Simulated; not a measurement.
# Electrostatic potentials at the O nuclei in ZrO₂

Cell: a Materials Project structure (computed, not necessarily an observed phase), its atoms then relaxed with PBE in this cell.

Space group P2_1/c (No. 14); a = 5.1540, b = 5.2281, c = 5.3297 Å, β = 99.44°.

| site | Wyckoff | site symmetry | x | y | z |
| --- | --- | --- | --- | --- | --- |
| Zr | 4e | 1 | 0.7234 | 0.9573 | 0.7904 |
| O5 | 4e | 1 | 0.0690 | 0.1661 | 0.8433 |
| O7 | 4e | 1 | 0.5514 | 0.2575 | 0.0215 |

One atom of each set is listed.

The numbers come from a DFT calculation (r2SCAN, plane waves and PAW (field gradients read without the response of the frozen cores, which leaves them typically 4 to 6 % off), scalar-relativistic, 500 eV cutoff, Γ-centred 5×5×5 k-points, Fermi–Dirac smearing 0.02 eV).

The potential at a nucleus is that of all electrons and the other nuclei. A higher potential binds the core electrons more strongly, so differences between sites of one element are the initial-state part of core-level shifts.

**Question.** Rank the O sites by the potential at the nucleus, lowest first, and give each against the lowest.
A. O7: 4 Zr at 2.16–2.26 Å
B. O5: 3 Zr at 2.05–2.17 Å

**Answer.** B (0.00 V), A (0.48 V).

Cost: the run behind this (12 atoms in its input) took 25 s on one thread of Intel Xeon 6975P-C (Granite Rapids), with a peak memory of 0.85 GiB. The command was `dft run input.yaml --threads 1 --pin off --max-ram 3072MiB --backend cpu --events-out ev --progress --plain --runs-dir out`. The host was shared, so the time is rough. The program was a development build.
